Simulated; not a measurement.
**K2Ir: rattling a relaxed structure**

These are results of an electronic-structure code, DFT PBE, scalar-relativistic, plane waves, PAW, not measurements. Cutoff 420 eV; k points 10×10×10 on the computed 3-atom cell (Γ-centred); Gaussian smearing, width 0.10 eV; no spin polarisation.

The cell below (3 atoms, Fm-3m (No. 225)) is relaxed within its symmetry. It is a trial structure, and others of K2Ir can lie lower.

```
K Ir
1.0
     0.00000    3.88970    3.88970
     3.88970    0.00000    3.88970
     3.88970    3.88970    0.00000
K Ir
2 1
Cartesian
  1.9449 1.9449 1.9449
  5.8346 5.8346 5.8346
  0.0000 0.0000 0.0000
```

For the test a repeat of it with 6 atoms was strained at random by about 1.5 %, the atoms were moved at random (σ = 0.10 Å), and all was relaxed without symmetry on a coarse k mesh with 0.1 eV smearing.

The k mesh leaves about 4 meV/atom of noise in metals. Spin–orbit coupling is left out.

Is the structure stable against such a distortion?

It returns to Fm-3m (No. 225), within 1 meV/atom of the start's energy. So it is a local minimum, stable against the distortions that fit this cell and this draw; softer or longer ones aren't excluded.

Cost: 3 runs of about 11 core-minutes in all, on Arm Neoverse V2 (shared hosts).